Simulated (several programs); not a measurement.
What each method gives for CCl (chair-type functionalised monolayer)

CCl as a chair-type functionalised monolayer, relaxed with r2SCAN in the unnamed code, was computed with several methods. In-plane lattice: a = 2.905 Å, b = 2.905 Å, γ = 120.0°; thickness between the outer nuclei 4.00 Å. C has 1 Cl at 1.74 Å and 3 C at 1.75 Å; Cl has 1 C at 1.74 Å. Values at 0 K without nuclear motion; spin polarisation is off, and the phase may be a hypothetical one.

```
CELL_PARAMETERS angstrom
2.90509 0.00000 0.00000
-1.45255 2.51589 0.00000
0.00000 0.00000 31.71373
ATOMIC_POSITIONS crystal
C 0.33333 0.66667 0.32337
C 0.66667 0.33333 0.30727
Cl 0.33333 0.66667 0.37837
Cl 0.66667 0.33333 0.25228
```
Two periodic directions, a and b.

Gaps and times are for a single point on this cell. Times are rough, from shared hosts (Arm Neoverse N1; Arm Neoverse V1), and each method has its own mesh and cell size. PM6 (MOPAC), PM7 (MOPAC), GFN1-xTB (tblite), GFN2-xTB (tblite) treat a cluster of cells at its zone centre, which samples few k points: where these miss a band edge, the gap comes out too large for that reason alone. Gaps from k meshes are read at a limited set of points (mesh, symmetry points, PBE's band edges), so each method's own least gap may be somewhat smaller. xTB and the PM methods were fitted mostly to molecules, and can miss a solid's gap by electronvolts. Minimal bases can be far off for gaps. Times withheld (a dash) come from other jobs, hosts and meshes; the meshes of hybrids and Hartree-Fock don't converge their gaps to the digits shown. GLLB-SC's gap includes the derivative discontinuity. d marks a direct gap, i an indirect one (no mark: not told apart), a dash a value that wasn't computed or didn't pass its checks.

```
                          method              kind  gap (eV)  atoms computed  processor time
               GFN1-xTB (tblite)     tight binding      1.67         cluster               –
light PBE (260 eV, its own mesh)  light plane-wave    1.51 d               4           3.1 s
               GFN2-xTB (tblite)     tight binding      1.28         cluster               –
                             LDA         semilocal    1.48 d               4               –
          PBE/single zeta (GPAW)       small basis    0.83 d               4               –
                             PBE         semilocal    1.55 d               4               –
                     PM7 (MOPAC)    semi-empirical      8.03         cluster               –
                     PM6 (MOPAC)    semi-empirical      6.91         cluster               –
                          r2SCAN         semilocal    1.77 d               4               –
                  GLLB-SC (GPAW)   model potential      2.39               4               –
                         LC-ωPBE            hybrid    7.65 d               4               –
                           HSE06            hybrid    2.82 d               4               –
                            PBE0            hybrid    3.56 d               4               –
                         r2SCANh            hybrid    2.52 d               4               –
```

Against HSE06 (2.82 eV) the nearest gap at the points sampled is that of r2SCANh (-0.30 eV) and the farthest that of PM7 (MOPAC) (+5.22 eV). HSE06 is only a yardstick of convenience, and nearness to it can be luck.
